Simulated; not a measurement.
All numbers below come from DFT PBE, scalar-relativistic, plane waves, PAW. All cells share a 420 eV cutoff and Γ-centred k meshes spaced about 0.3 Å⁻¹ or finer (0.25 for metals, 2π included). No spin polarisation.

Temperature and zero-point effects are left out.

Two relaxed structures of KCaZn4:

A.

```
K Ca Zn
1.0
     2.79601   -5.66985    0.00000
     2.79601    5.66985    0.00000
     0.00000    0.00000    4.43590
K Ca Zn
1 1 4
Direct
  0.50000 0.50000 0.00000
  0.00000 0.00000 0.50000
  0.20129 0.79871 0.00000
  0.79871 0.20129 0.00000
  0.00000 0.50000 0.50000
  0.50000 0.00000 0.50000
```

B.

```
K Ca Zn
1.0
     0.00000    4.05369    4.05369
     4.05369    0.00000    4.05369
     4.05369    4.05369    0.00000
K Ca Zn
1 1 4
Direct
  0.75000 0.75000 0.75000
  0.00000 0.00000 0.00000
  0.37401 0.37401 0.37401
  0.87796 0.37401 0.37401
  0.37401 0.37401 0.87796
  0.37401 0.87796 0.37401
```

Question: Which form is favoured at zero pressure, and by what margin per atom?

Answer: A is lower, by 7 meV/atom. A has space group Cmmm (No. 65), 23.4 Å³/atom and no gap on its mesh; B has space group F-43m (No. 216), 22.2 Å³/atom and no gap. Counting all near atoms (those within 1.25 times the shortest distance at each site; a plus sign parts nearer from farther groups; a slash parts the counts of unlike sites), A has K 18, Ca 8+4, Zn 4+4/6+2 and B has K 16, Ca 16, Zn 6+6. The lower one is the more open, so pressure narrows the difference. In A, K is surrounded by 2 Zn at 3.39 Å, 4 Ca at 3.57 Å, 4 Zn at 3.61 Å, 8 Zn at 3.86 Å and 2 K at 4.44 Å; Ca has 8 Zn at 3.16–3.18 Å and 4 K at 3.57 Å; Zn on a site of symmetry m2m is surrounded by 4 Zn at 2.68 Å, 2 Zn at 3.01 Å, 2 Ca at 3.18 Å, 1 K at 3.39 Å and 2 K at 3.61 Å; 1 more site not described. In B, K has 12 Zn at 3.36 Å and 4 Ca at 3.51 Å; Ca has 12 Zn at 3.36 Å and 4 K at 3.51 Å; Zn has 6 Zn at 2.84–2.89 Å, 3 Ca at 3.36 Å and 3 K at 3.36 Å. Both come from trial cells of a structure search, whose lowest cell (P6/mmm, 25.9 Å³/atom) lies 68 meV/atom below the lower of the two.

For metals, differences of a few meV/atom aren't resolved. Cells relaxed within their symmetry can be saddle points. Some types were kept out of the candidates beforehand, so the set may lack a known form.

Time and hardware: 3 of the runs behind this (PBE cell relaxation; inputs of 6 atoms) took 68 s to 3.3 min of wall time each, on one thread of Arm Neoverse V1. Launch command: `dft run input.yaml --threads 1 --pin off --max-ram 2560MiB --backend cpu --events-out ev --progress --plain --runs-dir out`. The hosts were shared with other jobs. The program was a development build.
